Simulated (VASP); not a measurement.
## VASP 6.6.1 run: GeSe

INCAR

```
LCHARG = .FALSE.
LREAL = .FALSE.
LASPH = .TRUE.
METAGGA = SCAN
PREC = Accurate
NSW = 0
SIGMA = 0.005
ISIF = 2
EDIFF = 1E-7
ISMEAR = -4
NBANDS = 17
ENCUT = 520
IBRION = -1
LWAVE = .FALSE.
NELM = 120
```

KPOINTS

```
KPOINTS created by Atomic Simulation Environment
0
Gamma
8 8 8
0 0 0
```

POSCAR

```
Ge Se
 1.0000000000000000
     0.0000000000000000    2.8108905653999998    2.7827816597999999
     2.8108905653999998    0.0000000000000000    2.7827816597999999
     2.8108905653999998    2.8108905653999998    0.0000000000000000
 Ge  Se
   1   1
Cartesian
  0.0000000000000000  0.0000000000000000  0.0000000000000000
  2.8108905653999998  2.8108905653999998  2.7827816597999999
```

The recommended PBE PAW datasets give the neutral cell 20 valence electrons.

Command

```
mpirun -np 1 vasp_std
```

OSZICAR

```
N       E                     dE             d eps       ncg     rms          rms(c)
DAV:   1     0.868695178198E+02    0.86870E+02   -0.10400E+04  2216   0.250E+03
DAV:   2    -0.270359465764E+02   -0.11391E+03   -0.11047E+03  2175   0.468E+02
DAV:   3    -0.416234032251E+02   -0.14587E+02   -0.14472E+02  2328   0.104E+02
DAV:   4    -0.419928479187E+02   -0.36944E+00   -0.36913E+00  2486   0.164E+01
DAV:   5    -0.419975147198E+02   -0.46668E-02   -0.46665E-02  2532   0.224E+00    0.303E+00
DAV:   6    -0.394853333390E+02    0.25122E+01   -0.48485E-01  2561   0.774E+00    0.215E+00
DAV:   7    -0.394784490481E+02    0.68843E-02   -0.10832E-01  2206   0.321E+00    0.101E+00
DAV:   8    -0.394804368849E+02   -0.19878E-02   -0.93133E-03  2266   0.103E+00    0.152E-01
DAV:   9    -0.394803428347E+02    0.94050E-04   -0.66907E-04  2675   0.197E-01    0.568E-02
DAV:  10    -0.394804572092E+02   -0.11437E-03   -0.15346E-04  2656   0.156E-01    0.197E-02
DAV:  11    -0.394805195037E+02   -0.62294E-04   -0.15433E-05  2669   0.460E-02    0.617E-03
DAV:  12    -0.394805313432E+02   -0.11839E-04   -0.67292E-06  2581   0.383E-02    0.223E-03
DAV:  13    -0.394805356284E+02   -0.42853E-05   -0.19649E-06  2181   0.136E-02    0.109E-03
DAV:  14    -0.394805349945E+02    0.63393E-06   -0.23980E-07  2023   0.338E-03    0.617E-04
DAV:  15    -0.394805369778E+02   -0.19834E-05   -0.26928E-08  1176   0.169E-03    0.128E-04
DAV:  16    -0.394805367524E+02    0.22541E-06   -0.57962E-09  1112   0.619E-04    0.395E-05
DAV:  17    -0.394805369154E+02   -0.16301E-06   -0.77814E-10  1119   0.326E-04    0.213E-05
DAV:  18    -0.394805369683E+02   -0.52829E-07   -0.19420E-10  1105   0.167E-04
   1 F= -.39480537E+02 E0= -.39480537E+02  d E =0.000000E+00
```

Standard output (part)

```
POSCAR found type information on POSCAR GeSe
 POSCAR found :  2 types and       2 ions
 LDA part: xc-table for (None), standard interpolation
 POSCAR, INCAR and KPOINTS ok, starting setup
 WAVECAR not read
 entering main loop
```

From OUTCAR

```
k-points           NKPTS =     59   k-points in BZ     NKDIM =     59   number of bands    NBANDS=     17

   NELECT =      20.0000    total number of electrons

   dimension x,y,z NGX =    30 NGY =   30 NGZ =   30
   dimension x,y,z NGXF=    60 NGYF=   60 NGZF=   60

  energy-cutoff  :      520.00
  volume of cell :       43.97
      direct lattice vectors                 reciprocal lattice vectors
     0.000000000  2.810890565  2.782781660    -0.177879568  0.177879568  0.179676332
     2.810890565  0.000000000  2.782781660     0.177879568 -0.177879568  0.179676332
     2.810890565  2.810890565  0.000000000     0.177879568  0.177879568 -0.179676332

 k-points in reciprocal lattice and weights: KPOINTS created by Atomic Simulation Env
   0.00000000  0.00000000  0.00000000       0.002
   0.12500000  0.00000000  0.00000000       0.016
   0.25000000  0.00000000  0.00000000       0.016
   0.37500000  0.00000000  0.00000000       0.016
   0.50000000  0.00000000  0.00000000       0.008
   0.12500000  0.12500000  0.00000000       0.004
   0.25000000  0.12500000  0.00000000       0.016
   0.37500000  0.12500000  0.00000000       0.016
   ...

 E-fermi :   5.2790

 k-point     1 :       0.0000    0.0000    0.0000
  band No.  band energies     occupation
      1     -20.7873      2.00000
      2     -20.7851      2.00000
      3     -20.7806      2.00000
      4     -20.7786      2.00000
      5     -20.7785      2.00000
      6     -10.5694      2.00000
      7      -0.6063      2.00000
      8       2.4894      2.00000
      9       2.6169      2.00000
     10       2.6170      2.00000
     11       9.1777      0.00000
     12       9.1783      0.00000
     13       9.4710      0.00000
     14      11.6045      0.00000
     15      11.6045      0.00000
     16      11.6993      0.00000
     17      14.0424      0.00000

 k-point     2 :       0.1250    0.0000    0.0000
  band No.  band energies     occupation
      1     -20.7876      2.00000
      2     -20.7855      2.00000
      3     -20.7801      2.00000
      4     -20.7782      2.00000
      5     -20.7778      2.00000
      6     -10.4051      2.00000
      7      -1.4332      2.00000
      8       2.5545      2.00000
      9       2.6277      2.00000
     10       3.1405      2.00000
     11       8.3862      0.00000
     12       8.4326      0.00000
     13       8.6813      0.00000
     14      11.6489      0.00000
     15      12.0406      0.00000
     16      12.0911      0.00000
     17      15.2360      0.00000

 k-point     3 :       0.2500    0.0000    0.0000
  band No.  band energies     occupation
      1     -20.7885      2.00000
      2     -20.7867      2.00000
      3     -20.7793      2.00000
      4     -20.7770      2.00000
      5     -20.7762      2.00000
      6      -9.9435      2.00000
      7      -2.9644      2.00000
      8       2.6497      2.00000
      9       2.6849      2.00000
     10       3.9689      2.00000
     11       7.0741      0.00000
     12       7.1302      0.00000
     13       7.3630      0.00000
     14      12.2097      0.00000
     15      13.2556      0.00000
     16      13.2712      0.00000
     17      17.8135      0.00000

 ...

  Total       -0.0919992     -0.0919992      0.3551138      0.0000000     -0.0000000     -0.0000000
  in kB       -3.3519507     -3.3519507     12.9384176      0.0000000     -0.0000000     -0.0000000
  external PRESSURE =       2.0781721 kB  Pullay stress =       0.0000000 kB

 POSITION                                       TOTAL-FORCE (eV/Angst)
 -----------------------------------------------------------------------------------
      0.00000      0.00000      0.00000         0.000000      0.000000      0.000000
      2.81089      2.81089      2.78278         0.000000     -0.000000     -0.000000
 -----------------------------------------------------------------------------------
    total drift:                               -0.000000      0.000000      0.000000

  FREE ENERGIE OF THE ION-ELECTRON SYSTEM (eV)
  ---------------------------------------------------
  free  energy   TOTEN  =       -39.4805369683 eV

  energy  without entropy=      -39.4805369683  energy(sigma->0) =      -39.48053697
```

It converged. Results: gap between bands v and c on the k mesh 0.08 eV; least direct gap on the k mesh 0.08 eV; pressure 0.2 GPa. Band v is the last that the valence electrons fill when counted band by band, and c is the next.

On sound settings PBE gives a gap of 0.17 eV on its mesh and a pressure of 2.0 GPa for the intended cell.

The run took about 2.5 min on one core of a shared host (Intel Xeon Platinum 8488C) and held 0.2 GiB at most.
